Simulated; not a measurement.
System: TiFe (CsCl type), 2 atoms in the cell.

Computed with PBE, all-electron LAPW, point nucleus in a development build.

k-mesh 8×8×8 Γ-centred; Fermi–Dirac smearing of 0.1 eV; no spin polarisation.

```
CELL_PARAMETERS angstrom
2.95000 0.00000 0.00000
0.00000 2.95000 0.00000
0.00000 0.00000 2.95000
ATOMIC_POSITIONS crystal
Ti 0.00000 0.00000 0.00000
Fe 0.50000 0.50000 0.50000
```

Question: Is the cell under compression or tension, and by how much?

Answer: The pressure is 0.79 GPa, so at these settings the cell is compressed and would expand.

The k-mesh is modest, so these values aren't fully converged in k.
